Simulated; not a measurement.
**Relaxation of LaSi2Ir3**

Wanted: the geometry at rest of LaSi2Ir3 (a known structure type filled with other elements, at an estimated volume), relaxing cell and atoms at 20 GPa, and its electronic structure there.

All numbers below are computed with an electronic-structure code (DFT, PBE, with U = 6.1 eV and J = 0.5 eV on La f, spin-orbit coupling, plane waves, PAW).

## 1. The system as given

Symmetry: P6/mmm, No. 191, hexagonal system. Conventional cell: a = 6.012 Å, b = 6.012 Å, c = 3.224 Å, α = 90.00°, β = 90.00°, γ = 120.00°. Si (site symmetry -6m2) has 6 Ir at 2.37 Å as nearest neighbours. Ir (site symmetry mmm) has 4 Si at 2.37 Å as nearest neighbours. Around La (site symmetry 6/mmm) lie 2 La at 3.22 Å and 12 Ir at 3.41 Å and 6 Si at 3.47 Å.

As a file:

```cif
data_structure
_symmetry_space_group_name_H-M 'P 1'
_symmetry_Int_Tables_number 1
_cell_length_a 6.0123
_cell_length_b 6.0123
_cell_length_c 3.2244
_cell_angle_alpha 90.000
_cell_angle_beta 90.000
_cell_angle_gamma 60.000
_cell_volume 100.94
loop_
_atom_site_label
_atom_site_type_symbol
_atom_site_fract_x
_atom_site_fract_y
_atom_site_fract_z
_atom_site_occupancy
Si1 Si 0.33330 0.33340 0.00000 1
Si2 Si 0.66660 0.66670 0.00000 1
Ir1 Ir 0.50000 0.50000 0.50000 1
Ir2 Ir 0.50000 0.00000 0.50000 1
Ir3 Ir 0.00000 0.50000 0.50000 1
La1 La 0.00000 0.00000 0.00000 1
```

The first density is read from a saved solution for the starting cell.

## 2. The relaxation

File input.yaml:

```yaml
crystal:
  lattice:
    - [3.00614, 5.206785, 0.0]
    - [-3.00614, 5.206785, 0.0]
    - [0.0, 0.0, 3.224427]
  atoms:
    - { symbol: Si, position: [0.3333, 0.3334, 0.0] }
    - { symbol: Si, position: [0.6666, 0.6667, 0.0] }
    - { symbol: Ir, position: [0.5, 0.5, 0.5] }
    - { symbol: Ir, position: [0.5, 0.0, 0.5] }
    - { symbol: Ir, position: [0.0, 0.5, 0.5] }
    - { symbol: La, position: [0.0, 0.0, 0.0] }
kpoints:
  mp_grid: { grid: [4, 4, 7], shift: [0, 0, 0] }
magnetization:
  noncollinear: true
  spin_orbit: true
scf:
  occupations: { method: methfessel_paxton, width: 0.1279 }
  lower_state_search: "off"
hamiltonian:
  pseudopotentials: { kind: paw_fr }
  xc: pbe
  hubbard:
    projectors: all-electron-ortho-atomic
    sites: [{ species: La, l: f, u: 6.1, j: 0.5 }]
basis:
  ecutwfc: 420
  fft_grid_basis: typed
relax:
  max_steps: 80
  cell: { p_target: 20.0 }
  f_tol: 0.03
output:
  forces: true
  stress: true
  eigenvalues: true
  bader: true
  populations: true
  elf: true
  write_potential: true
  volumetric_format: npy
  dos:
    e_range: [-12, 8]
    de: 0.05
    projected: { site_lists: { Ir: [Ir], La: [La], Si: [Si] } }
    method: { smearing: { sigma: 0.1, scheme: gaussian } }
  write_density: true
checkpoint:
  read: saved_state
```

The run is started by

```console
> dft run input.yaml --threads 2 --pin off --max-ram 3584MiB --backend cpu --events-out ev --progress --plain --runs-dir out
```

The log of the run:

```text
Warning: checkpoint.read: basis.xc_grid differs: saved 1, current 2 (points along each axis for each point of the dense box; where the key is left out runs that use forces, runs that use the stress, dielectric runs by a finite field, finite-displacement phonons, runs of phonons.displacement_patterns under a GGA or a meta-GGA, phonons by method: dfpt, dielectric runs by the response, runs on support functions, runs on PAW files under a meta-GGA or a hybrid on one, runs at kind: all_electron or under a hybrid on a GGA, runs under a text's formulas of a gradient, and runs on PAW files that evaluate rPW86 or Becke's exchange or LYP's correlation can take a finer level, which can go by the root key accuracy; a number is taken as typed: the saved number, typed, holds this deck to the state's level, where the deck is accepted there); the SCF iterates at this deck's level from the saved density; a trajectory continued from that state goes on on another energy surface; basis.xc_grid: 1, typed and accepted, keeps it on the saved one
Warning: RAYON_NUM_THREADS=2 ignored (pool sized by the plan → 2); use --threads N
Si: projections on atomic orbitals take those of the free atom [Ne] 3s2 3p2, of charge +0.00 (hamiltonian.pseudopotentials.projection_atoms); the dataset's partial waves leave at most 5.1e-12 of an orbital's norm unspanned inside its sphere
Ir: projections on atomic orbitals take those of the free atom [Kr 4d10 4f14] 5s2 5p6 5d7 6s2, of charge +0.00 (hamiltonian.pseudopotentials.projection_atoms); the dataset's partial waves leave at most 4.2e-6 of an orbital's norm unspanned inside its sphere
La: projections on atomic orbitals take those of the free atom [Kr 4d10] 4f0 5s2 5p6 5d1 6s2, of charge +0.00 (hamiltonian.pseudopotentials.projection_atoms); the dataset's partial waves leave at most 8.5e-6 of an orbital's norm unspanned inside its sphere
Engine: dft, aarch64-unknown-linux-gnu
Pseudopotentials: kind: paw_fr
Pseudopotential: Si, paw_fr, valence charge 4, recommended cutoff 420 eV (normal), Si.paw#standard-fr
Pseudopotential: Ir, paw_fr, valence charge 17, recommended cutoff 420 eV (normal), Ir.paw#standard-fr
Pseudopotential: La, paw_fr, valence charge 11, recommended cutoff 420 eV (normal), La.paw#standard-fr
Functional definition: PBE
  parameter kappa = 0.804
  parameter beta = 0.06672455060314922
  exchange = pbe_x(kappa = kappa, mu = beta*pi^2/3)
  correlation = pbe_c(beta = beta)
non-collinear run that drives no moment, with spin-orbit: no starting moment large enough to seed its density (crystal.atoms[].spin), no starting occupations that ask for one, no magnetisation constraint and no magnetic field, so the semilocal B_xc is pinned to zero
Crystal: 6 atoms, lattice volume = 100.940 Å³
Basis set: ecut = 420 eV, 1997 PW (Γ), exchange–correlation on 90×90×48 points (8 copies of the dense FFT grid, shifted against one another)
Bands: 84, of which v1, the nominal top of the filled ones, is band 70 counted from 1 (69 counted from 0)
Symmetry: 4 space group operations + 4 with time reversal
Magnetic group: BNS 38.188 (UNI 286), of the structure as read, at distance tolerance 4.7e-5 Å
k-points: 28 of 112 (time reversal used)
Projection manifold: j_resolved (fully-relativistic pseudo-atomic orbitals)
Non-local potential: Si, projectors of the file, l = 0: 2, l = 1: 4, l = 2: 4
Non-local potential: Ir, projectors of the file, l = 0: 3, l = 1: 4, l = 2: 4, l = 3: 2
Non-local potential: La, projectors of the file, l = 0: 3, l = 1: 4, l = 2: 4, l = 3: 6
PAW form: soft (Blöchl's): semilocal exchange-correlation on the pseudo side does not see the compensation charge
PAW one-centre angular grid: Si, 110 points (default); XC on 64 Gauss nodes
PAW one-centre angular grid: Ir, 590 points (default); XC on 64 Gauss nodes
PAW one-centre angular grid: La, 590 points (default); XC on 64 Gauss nodes
Initial density: read from a saved state, or passed on in memory by an earlier SCF of this step, an earlier step, the calling program or the single point that the run made first
Initial wavefunctions: pseudopotential atomic-orbital guess
Functional: x = pbe(κ = 0.804, μ = 0.2195149727645171), c = pbe(β = 0.06672455060314922)
iter 1 solved again at ethr=1.75e-5 eV; its pass at ethr=3.10e-3 eV (dr2=1.23e-2 eV) is discarded
SCF iter   1: F=—  HF=-43431.946091 eV  |F-HF|=—  |Δ(HF+E_count)|=         —  Δρ=4.46e-3  dr2=1.19e-2  dr2_m=0.00e0 (ungated)  ethr=1.75e-5  |M|=0.00e0 ∫|m|=0.00e0 μB  |m|>n=0.0e0 m-floor=0.0e0 τ_xc=0.0e0  β_m=0.30  ⟨swp⟩=2.1  Hψ=15298  notcnv=0
preconditioner: auto → Kerker (q_TF=auto, 2.567 Å⁻¹)  [metal: Δε(μ)=0.035 eV  Ē_g=8.278 eV  σ=0.128 eV  W_gap=0.22  n_scr=32 (ndim 8)  ℏωp=24.5 eV  f_vac=0.000  D(μ)=1.43/eV (n_scr^D=6)]
spin=Noncollinear: Kerker preconditioning applied to the charge; magnetization (m_x, m_y, m_z) channels mix plain (no charge-response kernel on spin).
SCF iter   2: F=—  HF=-43431.950235 eV  |F-HF|=—  |Δ(HF+E_count)|=   4.14e-3  S|Δr|=    0.00e0  Δρ=3.22e-3  dr2=6.75e-3  dr2_m=0.00e0 (ungated)  ethr=1.69e-5  |M|=0.00e0 ∫|m|=0.00e0 μB  |m|>n=0.0e0 m-floor=0.0e0 τ_xc=0.0e0  β_m=0.65  ⟨swp⟩=1.0  Hψ=2352  notcnv=0
SCF iter   3: F=—  HF=-43431.954317 eV  |F-HF|=—  |Δ(HF+E_count)|=   4.08e-3  S|Δr|=    0.00e0  Δρ=3.32e-4  dr2=3.23e-4  dr2_m=0.00e0 (ungated)  ethr=9.64e-6  |M|=0.00e0 ∫|m|=0.00e0 μB  |m|>n=0.0e0 m-floor=0.0e0 τ_xc=0.0e0  β_m=0.69  ⟨swp⟩=2.1  Hψ=3037  notcnv=0
SCF iter   4: F=—  HF=-43431.954238 eV  |F-HF|=—  |Δ(HF+E_count)|=   7.87e-5  S|Δr|=    0.00e0  Δρ=2.58e-4  dr2=3.40e-5  dr2_m=0.00e0 (ungated)  ethr=4.62e-7  |M|=0.00e0 ∫|m|=0.00e0 μB  |m|>n=0.0e0 m-floor=0.0e0 τ_xc=0.0e0  β_m=0.80  ⟨swp⟩=2.1  Hψ=3437  notcnv=0
SCF iter   5: F=—  HF=-43431.954381 eV  |F-HF|=—  |Δ(HF+E_count)|=   1.43e-4  S|Δr|=    0.00e0  Δρ=1.06e-4  dr2=1.69e-5  dr2_m=0.00e0 (ungated)  ethr=4.86e-8  |M|=0.00e0 ∫|m|=0.00e0 μB  |m|>n=0.0e0 m-floor=0.0e0 τ_xc=0.0e0  β_m=0.70  ⟨swp⟩=2.1  Hψ=3631  notcnv=0
SCF iter   6: F=—  HF=-43431.954381 eV  |F-HF|=—  |Δ(HF+E_count)|=   1.04e-7  S|Δr|=    0.00e0  Δρ=1.66e-5  dr2=2.23e-7  dr2_m=0.00e0 (ungated)  ethr=2.42e-8  |M|=0.00e0 ∫|m|=0.00e0 μB  |m|>n=0.0e0 m-floor=0.0e0 τ_xc=0.0e0  β_m=0.85  ⟨swp⟩=2.4  Hψ=3116  notcnv=0
SCF iter   7: F=-43431.954381 eV  HF=-43431.954381 eV  |F-HF|=5.76e-9  |Δ(HF+E_count)|=   1.05e-8  S|Δr|=    0.00e0  Δρ=3.45e-6  dr2=1.38e-8  dr2_m=0.00e0 (ungated)  ethr=1.43e-10  |M|=0.00e0 ∫|m|=0.00e0 μB  |m|>n=0.0e0 m-floor=0.0e0 τ_xc=0.0e0  ⟨swp⟩=14.0  Hψ=18103  notcnv=0
SCF 1 converged in 7 iterations: F = -43431.954381 eV  dr2 = 1.38e-8
relax step   1: F+E_penalty+E_count = -43431.95438129 eV  Δ(F+E_penalty+E_count) = +0.000e0 eV  max|allowed force component| = 2.918e-3 eV/Å  Δτ_max = 0.0000 Å  P = +9.881 GPa  Ω = 100.940 Å³  (7 SCF iters, dr2 threshold 1.00e-7 eV, accepted)
Crystal: 6 atoms, lattice volume = 94.903 Å³
Basis set: ecut = 420 eV, 1847 PW (Γ), exchange–correlation on 90×90×48 points (8 copies of the dense FFT grid, shifted against one another)
Projection manifold: j_resolved (fully-relativistic pseudo-atomic orbitals)
Initial density: handed on by an earlier stage of this run
Initial wavefunctions: those handed on with the density
iter 1 solved again at ethr=1.81e-4 eV; its pass at ethr=3.10e-3 eV (dr2=1.27e-1 eV) is discarded
SCF iter   1: F=—  HF=-43432.468942 eV  |F-HF|=—  |Δ(HF+E_count)|=         —  Δρ=1.18e-2  dr2=1.25e-1  dr2_m=0.00e0 (ungated)  ethr=1.81e-4  |M|=0.00e0 ∫|m|=0.00e0 μB  |m|>n=0.0e0 m-floor=0.0e0 τ_xc=0.0e0  β_m=0.30  ⟨swp⟩=2.0  Hψ=15989  notcnv=0
preconditioner: auto → Kerker (q_TF=auto, 2.593 Å⁻¹)  [metal: Δε(μ)=0.071 eV  Ē_g=8.633 eV  σ=0.128 eV  W_gap=0.44  n_scr=32 (ndim 8)  ℏωp=25.3 eV  f_vac=0.000  D(μ)=2.59/eV (n_scr^D=14)]
spin=Noncollinear: Kerker preconditioning applied to the charge; magnetization (m_x, m_y, m_z) channels mix plain (no charge-response kernel on spin).
SCF iter   2: F=—  HF=-43432.452480 eV  |F-HF|=—  |Δ(HF+E_count)|=   1.65e-2  S|Δr|=    0.00e0  Δρ=8.27e-3  dr2=5.92e-2  dr2_m=0.00e0 (ungated)  ethr=1.78e-4  |M|=0.00e0 ∫|m|=0.00e0 μB  |m|>n=0.0e0 m-floor=0.0e0 τ_xc=0.0e0  β_m=0.61  ⟨swp⟩=1.1  Hψ=2360  notcnv=0
SCF iter   3: F=—  HF=-43432.440716 eV  |F-HF|=—  |Δ(HF+E_count)|=   1.18e-2  S|Δr|=    0.00e0  Δρ=2.17e-3  dr2=5.31e-3  dr2_m=0.00e0 (ungated)  ethr=8.46e-5  |M|=0.00e0 ∫|m|=0.00e0 μB  |m|>n=0.0e0 m-floor=0.0e0 τ_xc=0.0e0  β_m=0.81  ⟨swp⟩=2.2  Hψ=3596  notcnv=0
SCF iter   4: F=—  HF=-43432.439967 eV  |F-HF|=—  |Δ(HF+E_count)|=   7.49e-4  S|Δr|=    0.00e0  Δρ=6.48e-4  dr2=4.83e-4  dr2_m=0.00e0 (ungated)  ethr=7.59e-6  |M|=0.00e0 ∫|m|=0.00e0 μB  |m|>n=0.0e0 m-floor=0.0e0 τ_xc=0.0e0  β_m=0.90  ⟨swp⟩=2.0  Hψ=3858  notcnv=0
SCF iter   5: F=—  HF=-43432.440023 eV  |F-HF|=—  |Δ(HF+E_count)|=   5.52e-5  S|Δr|=    0.00e0  Δρ=2.07e-4  dr2=4.73e-5  dr2_m=0.00e0 (ungated)  ethr=6.90e-7  |M|=0.00e0 ∫|m|=0.00e0 μB  |m|>n=0.0e0 m-floor=0.0e0 τ_xc=0.0e0  β_m=0.95  ⟨swp⟩=2.1  Hψ=3788  notcnv=0
SCF iter   6: F=—  HF=-43432.440019 eV  |F-HF|=—  |Δ(HF+E_count)|=   3.62e-6  S|Δr|=    0.00e0  Δρ=3.42e-5  dr2=1.45e-6  dr2_m=0.00e0 (ungated)  ethr=6.76e-8  |M|=0.00e0 ∫|m|=0.00e0 μB  |m|>n=0.0e0 m-floor=0.0e0 τ_xc=0.0e0  β_m=0.98  ⟨swp⟩=2.3  Hψ=3809  notcnv=0
SCF iter   7: F=-43432.440019 eV  HF=-43432.440019 eV  |F-HF|=2.43e-7  |Δ(HF+E_count)|=   4.95e-8  S|Δr|=    0.00e0  Δρ=1.30e-5  dr2=2.98e-7  dr2_m=0.00e0 (ungated)  ethr=8.57e-10  |M|=0.00e0 ∫|m|=0.00e0 μB  |m|>n=0.0e0 m-floor=0.0e0 τ_xc=0.0e0  ⟨swp⟩=17.1  Hψ=23694  notcnv=0
SCF 2 converged in 7 iterations: F = -43432.440019 eV  dr2 = 2.98e-7
  Residual-converged pass: ⟨swp⟩=1.0  Hψ=2464  notcnv=0  max |occ|·‖R‖ = 7.0e-9 eV (tolerance 1.0e-8 eV)  dr2=2.98e-7  dr2_m=0.00e0 (ungated)  dr2_onsite=1.06e-8  max |Δocc| = 5.0e-11
relax step   2: F+E_penalty+E_count = -43432.44001872 eV  Δ(F+E_penalty+E_count) = -4.856e-1 eV  max|allowed force component| = 1.501e-3 eV/Å  Δτ_max = 0.0001 Å  P = +21.367 GPa  Ω = 94.903 Å³  energy of the carried Pulay correction = +2.057e-3 eV  (7 SCF iters, dr2 threshold 6.00e-7 eV, accepted)
Crystal: 6 atoms, lattice volume = 92.549 Å³
Basis set: ecut = 420 eV, 1769 PW (Γ), exchange–correlation on 90×90×48 points (8 copies of the dense FFT grid, shifted against one another)
Projection manifold: j_resolved (fully-relativistic pseudo-atomic orbitals)
iter 1 solved again at ethr=9.55e-5 eV; its pass at ethr=3.10e-3 eV (dr2=6.69e-2 eV) is discarded
SCF iter   1: F=—  HF=-43432.749339 eV  |F-HF|=—  |Δ(HF+E_count)|=         —  Δρ=7.33e-3  dr2=6.66e-2  dr2_m=0.00e0 (ungated)  ethr=9.55e-5  |M|=0.00e0 ∫|m|=0.00e0 μB  |m|>n=0.0e0 m-floor=0.0e0 τ_xc=0.0e0  β_m=0.30  ⟨swp⟩=2.3  Hψ=16572  notcnv=0
preconditioner: auto → Resta (q_TF=auto, 2.604 Å⁻¹)  ε∞=9.6  [insulator: Δε(μ)=0.241 eV  Ē_g=8.747 eV  σ=0.128 eV  W_gap=1.01  n_scr=26 (ndim 8)  ℏωp=25.6 eV  f_vac=0.000  D(μ)=0.49/eV (n_scr^D=0)  ε∞_Penn≈9.6]
spin=Noncollinear: Resta preconditioning applied to the charge; magnetization (m_x, m_y, m_z) channels mix plain (no charge-response kernel on spin).
SCF iter   2: F=—  HF=-43432.741429 eV  |F-HF|=—  |Δ(HF+E_count)|=   7.91e-3  S|Δr|=    0.00e0  Δρ=5.67e-3  dr2=4.27e-2  dr2_m=0.00e0 (ungated)  ethr=9.51e-5  |M|=0.00e0 ∫|m|=0.00e0 μB  |m|>n=0.0e0 m-floor=0.0e0 τ_xc=0.0e0  β_m=0.58  ⟨swp⟩=1.0  Hψ=2352  notcnv=0
SCF iter   3: F=—  HF=-43432.729631 eV  |F-HF|=—  |Δ(HF+E_count)|=   1.18e-2  S|Δr|=    0.00e0  Δρ=1.02e-3  dr2=9.70e-4  dr2_m=0.00e0 (ungated)  ethr=6.11e-5  |M|=0.00e0 ∫|m|=0.00e0 μB  |m|>n=0.0e0 m-floor=0.0e0 τ_xc=0.0e0  β_m=0.82  ⟨swp⟩=2.4  Hψ=3745  notcnv=0
SCF iter   4: F=—  HF=-43432.729725 eV  |F-HF|=—  |Δ(HF+E_count)|=   9.38e-5  S|Δr|=    0.00e0  Δρ=2.59e-4  dr2=9.09e-5  dr2_m=0.00e0 (ungated)  ethr=1.39e-6  |M|=0.00e0 ∫|m|=0.00e0 μB  |m|>n=0.0e0 m-floor=0.0e0 τ_xc=0.0e0  β_m=0.90  ⟨swp⟩=2.2  Hψ=4392  notcnv=0
SCF iter   5: F=—  HF=-43432.729844 eV  |F-HF|=—  |Δ(HF+E_count)|=   1.19e-4  S|Δr|=    0.00e0  Δρ=8.64e-5  dr2=7.56e-6  dr2_m=0.00e0 (ungated)  ethr=1.30e-7  |M|=0.00e0 ∫|m|=0.00e0 μB  |m|>n=0.0e0 m-floor=0.0e0 τ_xc=0.0e0  β_m=0.94  ⟨swp⟩=2.0  Hψ=3812  notcnv=0
SCF iter   6: F=—  HF=-43432.729846 eV  |F-HF|=—  |Δ(HF+E_count)|=   1.97e-6  S|Δr|=    0.00e0  Δρ=5.15e-5  dr2=4.12e-6  dr2_m=0.00e0 (ungated)  ethr=1.08e-8  |M|=0.00e0 ∫|m|=0.00e0 μB  |m|>n=0.0e0 m-floor=0.0e0 τ_xc=0.0e0  β_m=0.82  ⟨swp⟩=2.4  Hψ=4112  notcnv=0
SCF iter   7: F=-43432.729845 eV  HF=-43432.729846 eV  |F-HF|=2.75e-7  |Δ(HF+E_count)|=   4.16e-7  S|Δr|=    0.00e0  Δρ=1.65e-5  dr2=3.61e-7  dr2_m=0.00e0 (ungated)  ethr=8.57e-10  |M|=0.00e0 ∫|m|=0.00e0 μB  |m|>n=0.0e0 m-floor=0.0e0 τ_xc=0.0e0  ⟨swp⟩=14.9  Hψ=25016  notcnv=0
SCF 3 converged in 7 iterations: F = -43432.729845 eV  dr2 = 3.61e-7
```

(Continued in part 2 of 2.)

Timing: the run behind this (6 atoms in its input) needed 11 min (wall time) on 2 threads of Arm Neoverse V1, with a peak memory of 1.4 GiB. The host was shared, and the program was a development build.
